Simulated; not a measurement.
# Vibrational response of TlBr

The calculation used DFT PBE, scalar-relativistic, plane waves, PAW. Plane waves to 420 eV; Γ-centred k mesh 8×8×8; fixed occupations. No spin polarisation. Phonons by linear response, acoustic sum rule imposed.

The cell is fixed (symmetry leaves no force on the atoms) and stands under 0.0 GPa:
```yaml
crystal:
  lattice:
    - [0.00000, 3.38790, 3.38790]
    - [3.38790, 0.00000, 3.38790]
    - [3.38790, 3.38790, 0.00000]
  atoms:
    - { symbol: Tl, position: [0.00000, 0.00000, 0.00000] }
    - { symbol: Br, position: [0.50000, 0.50000, 0.50000] }
```

The cell is the ideal cubic rocksalt prototype; this isn't the usual structure of the compound. Spin–orbit coupling is left out, which matters for heavy elements.

Optical modes at Γ (transverse, no macroscopic field); i marks an imaginary frequency:
```
frequency (cm⁻¹) degeneracy IR intensity of the level ((D/Å)²/amu)
              45           3                                    4.16
```

All 3 optical modes at Γ are real: no displacement of atoms at fixed cell lowers the energy to second order. Strains and modes at other wave vectors aren't tested by this run.

```
Electronic dielectric constant ε∞ (principal values) : 4.62
Static dielectric constant ε0 (principal values)     : 23.1
Refractive index √ε∞, mean                           : 2.15
Kohn–Sham gap on the mesh                            : 2.31 eV
Cost                                                 : 2 min on 1 thread of Arm Neoverse N1, on a shared host, peak memory 0.6 GiB
```

Born effective charges (e):
```csv
atom,Z*xx,Z*yy,Z*zz,mean
Tl (atom 1),1.86,1.86,1.86,1.86
Br (atom 2),-1.86,-1.86,-1.86,-1.86
```